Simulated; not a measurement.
RbCuO$_{2}$ single point

input.yaml

```yaml
crystal:
  lattice:
    - [5.250134, 0.0, 0.0]
    - [2.625067, -6.130185, 0.0]
    - [0.0, 0.0, -5.461346]
  atoms:
    - { symbol: Cu, position: [0.0, 0.0, 0.75] }
    - { symbol: Cu, position: [0.0, 0.0, 0.25] }
    - { symbol: O, position: [0.103, 0.794, 0.0] }
    - { symbol: O, position: [0.897, 0.206, 0.5] }
    - { symbol: O, position: [0.897, 0.206, 0.0] }
    - { symbol: O, position: [0.103, 0.794, 0.5] }
    - { symbol: Rb, position: [0.319, 0.362, 0.75] }
    - { symbol: Rb, position: [0.681, 0.638, 0.25] }
  symmetry: { tolerance: 0.0003 }
kpoints:
  mp_grid: { grid: [5, 5, 5], shift: [0, 0, 0] }
  band_path:
    path:
      - [0.0, 0.0, 0.0]
      - [0.0, -0.5, 0.0]
      - [0.40831387, -0.29584306, 0.0]
      - [0.59168613, 0.29584306, 0.0]
      - [0.0, 0.0, 0.0]
      - [0.0, 0.0, -0.5]
      - [0.59168613, 0.29584306, -0.5]
      - [0.40831387, -0.29584306, -0.5]
      - [0.0, -0.5, -0.5]
      - [0.0, -0.5, 0.0]
      - [0.0, 0.0, 0.0]
    npoints: 6
magnetization:
  spin_polarized: false
scf:
  occupations: { method: fermi_dirac }
  lower_state_search: "off"
  max_iter: 200
hamiltonian:
  pseudopotentials: { kind: paw }
  xc: r2scan
basis:
  ecutwfc: 500
  fft_grid_basis: typed
output:
  forces: true
  stress: true
  eigenvalues: true
  bader: true
  populations: true
  elf: true
  write_potential: true
  volumetric_format: npy
  dos:
    e_range: [-12, 8]
    de: 0.05
    projected: { site_lists: { Cu: [Cu], O: [O], Rb: [Rb] } }
checkpoint:
  read: saved_state
```

The saved state is an earlier solution for the same cell, perhaps on another mesh. 

Output (shortened):

```
Pseudopotentials: kind: paw
Pseudopotential: Cu, paw, valence charge 19, recommended cutoff 500 eV (meta_gga), Cu.paw
Pseudopotential: O, paw, valence charge 6, recommended cutoff 500 eV (meta_gga), O.paw
Pseudopotential: Rb, paw, valence charge 9, recommended cutoff 500 eV (meta_gga), Rb.paw
Functional definition: r2SCAN
  exchange = r2scan_x(k0 = k0, k1 = k1, a1 = a1)
  correlation = r2scan_c
Crystal: 8 atoms, lattice volume = 175.770 Å³
Basis set: ecut = 500 eV, 4485 PW (Γ), exchange–correlation on 160×200×160 points (64 copies of the dense FFT grid, shifted against one another)
Bands: 48, of which v1, the nominal top of the filled ones, is band 40 counted from 1 (39 counted from 0)
Symmetry: 8 space group operations
Space group: Cmcm (ITA 63), of the structure as read, at distance tolerance 1.7e-3 Å
k-points: 27 of 125
Initial density: read from a saved state, or passed on in memory by an earlier SCF of this step, an earlier step, the calling program or the single point that the run made first
Functional: x = r2scan, c = r2scan; τ floored in thin density (d = 2e-4 eV/Å³)
SCF iter   1: F=-22091.2035 eV  Δρ=1.19e-3  dr2=4.51e-4  dr2_τ=7.54e-4
SCF iter   2: F=-22091.2039 eV  Δρ=6.30e-4  dr2=1.63e-4  dr2_τ=1.93e-4
SCF iter   3: F=-22091.2038 eV  Δρ=3.14e-4  dr2=1.21e-4  dr2_τ=1.22e-6
SCF iter   4: F=-22091.2039 eV  Δρ=1.76e-4  dr2=3.84e-5  dr2_τ=3.64e-6
SCF iter   5: F=-22091.2039 eV  Δρ=7.23e-5  dr2=5.27e-6  dr2_τ=1.64e-6
SCF iter   6: F=-22091.2039 eV  Δρ=1.08e-5  dr2=2.05e-7  dr2_τ=3.97e-8
SCF iter   7: F=-22091.2039 eV  Δρ=4.82e-6  dr2=4.32e-8  dr2_τ=1.49e-9
Free energy (F): -22091.2039 eV
Harris-Foulkes:  -22091.2039 eV  (|F-HF|=6.38e-8)
Internal energy: -22091.2016 eV  (E = F + TS)
E sigma→0 (E₀):  -22091.2028 eV
Entropy (-TS):   -0.0023 eV (-0.283 meV/atom)
Fermi energy:    3.9547 eV
--- Per-component energies (eV) ---
  E_band       = -1543.5528
  E_kinetic    = 1672.4605
  E_local      = -18370.0911  (includes V_loc(G=0)·N_el)
  E_nonlocal   = 1298.1584
  E_hartree    = 7957.9751
  E_xc         = -708.7126
  E_vxc        = -972.8051  (∫ρ·V_xc dr)
  E_paw        = -9236.0301  (= ΣΔE_a)
  E_vpaw       = -1150.0488  (= ΣTr[D̂ρ^β])
  E_aug_tail   = 0.0041  (compensation charges beyond the density's cutoff)
  E_vtau       = 62.8360  (kinetic-family band-sum trace: ∫τ·v_τ [+ j·A + Jᵃ·Aᵃ] dr)
  E_ewald      = -4703.9421
  E_core_change = -1.0238  (= ΣΔE_core)
  E_smearing   = -0.0023  (= −TS)
--- Forces (eV/Å), atoms counted from 1 ---
  atom   1  Cu     0.0000     0.2501     0.0000
  atom   2  Cu     0.0000    -0.2501     0.0000
  atom   3  O      0.0000    -0.8691    -0.1000
  atom   4  O      0.0000     0.8691    -0.1000
  atom   5  O      0.0000     0.8691     0.1000
  atom   6  O      0.0000    -0.8691     0.1000
  atom   7  Rb     0.0000    -0.2067     0.0000
  atom   8  Rb     0.0000     0.2067     0.0000
--- Stress (GPa, compression-positive) ---
       -2.2865       0.0000       0.0000
        0.0000      -6.9855       0.0000
        0.0000       0.0000      -5.0029
  P = ⅓ Tr σ = -4.7583 GPa (-47.583 kbar)
--- Bader charges: 8 sites ---
  site symbol  charge [e]  shift [e]
     0     Cu      1.1849     0.0099
     1     Cu      1.1849     0.0099
     2      O     -1.0316     0.0049
     3      O     -1.0316     0.0049
     4      O     -1.0316     0.0049
     5      O     -1.0316     0.0049
     6     Rb      0.8784     0.0000
     7     Rb      0.8784     0.0000
```

Origin: a known structure type with other elements, at an estimated volume, so it need not be a known compound.

Run time: the run behind this (8 atoms in its input) took 96 s of wall time on one thread (processor not recorded). The program was a development build.
